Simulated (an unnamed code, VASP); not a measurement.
# Two plane-wave programs on CuO

The input INCAR:

```
SYSTEM = CuO
  PREC = Accurate
  ENCUT = 520
  EDIFF = 1E-6
  ISMEAR = -1
  SIGMA = 0.05
  LREAL = .FALSE.
  LASPH = .TRUE.
  NELM = 80
  ALGO = Normal
  ISIF = 2
  LWAVE = .FALSE.
  LCHARG = .FALSE.
  GGA = PE
  NBANDS = 25
```

File KPOINTS:

```
Automatic mesh
0
G
  9 9 5
  0 0 0
```

Contents of POSCAR:

```
CuO
1.0
    3.2435862200      0.0000000000      0.0000000000
   -1.6217931051      2.8090280613      0.0000000000
    0.0000000000      0.0000000000      5.3122453321
Cu O
2 2
Direct
    0.6666666667      0.3333333333      0.0000000000
    0.3333333333      0.6666666667      0.5000000000
    0.6666666667      0.3333333333      0.6252000000
    0.3333333333      0.6666666667      0.1252000000
```

The input input.yaml:

```yaml
crystal:
  lattice:
    - [3.24358622, 0.0, 0.0]
    - [-1.6217931051, 2.8090280613, 0.0]
    - [0.0, 0.0, 5.3122453321]
  atoms:
    - { symbol: Cu, position: [0.6666666667, 0.3333333333, 0.0] }
    - { symbol: Cu, position: [0.3333333333, 0.6666666667, 0.5] }
    - { symbol: O, position: [0.6666666667, 0.3333333333, 0.6252] }
    - { symbol: O, position: [0.3333333333, 0.6666666667, 0.1252] }
hamiltonian:
  xc: pbe
  pseudopotentials: { kind: paw }
kpoints:
  mp_grid: { grid: [9, 9, 5] }
scf:
  occupations: { method: fermi_dirac, width: 0.05 }
output:
  forces: true
  stress: true
  eigenvalues: true
```

Measurements of this composition are mostly on another form, of space group No. 15.

Alike in both runs: task single point; functional PBE; k mesh 9 × 9 × 5; occupations fermi-dirac, width 0.05 eV; no spin polarisation.

|  | VASP | unnamed code |
| --- | --- | --- |
| version | VASP 6.6.1 | unnamed code |
| potentials or method | VASP PAW PBE potentials, release 64 (Cu, O) | unnamed-code PAW |
| plane-wave cutoff (eV) | 520 | 420 |
| valence electrons in the cell | 34 | 50 |

|  | VASP | unnamed code | unnamed code less VASP |
| --- | --- | --- | --- |
| gap on the k mesh at the Fermi level (eV) | none | none | - |
| pressure (GPa) | -4.5 | -5.0 | -0.48 |
| largest component of the traceless stress (GPa) | 1.12 | 1.16 | +0.040 |
| rms of the force components (eV/Å) | 0.052 | 0.053 | +0.0013 |

Atom by atom the forces differ by 0.001 eV/Å (rms over components). A gap of «none» marks a metal or a gap that the smearing closes. The functional is the same, so the differences come from potentials, cutoffs and numerics. The two sets of potentials don't hold the same shells in valence.

Caveats: the run has no spin polarisation; semilocal functionals often make such compounds metallic where correlation or magnetic order opens a gap, which also shifts bond lengths; the pressure holds a Pulay correction of +0.6 GPa for the finite cutoff (unnamed code).

How long it took:

|  | VASP | unnamed code |
| --- | --- | --- |
| wall time | not given | 5.2 s |
| run on | 1 core | 2 threads |
| processor | Intel Xeon 6975P-C (Granite Rapids) | AMD EPYC (Zen 3) |
| launch command | `mpirun -np 1 vasp_std > vasp.out` | `dft run input.yaml --threads 2 --pin off --max-ram 5632MiB --backend cpu --events-out ev --progress --plain --runs-dir out` |

Each run was timed once on a shared host, so it is rough. A time includes anything else that the run computed. The unnamed code was a development build.
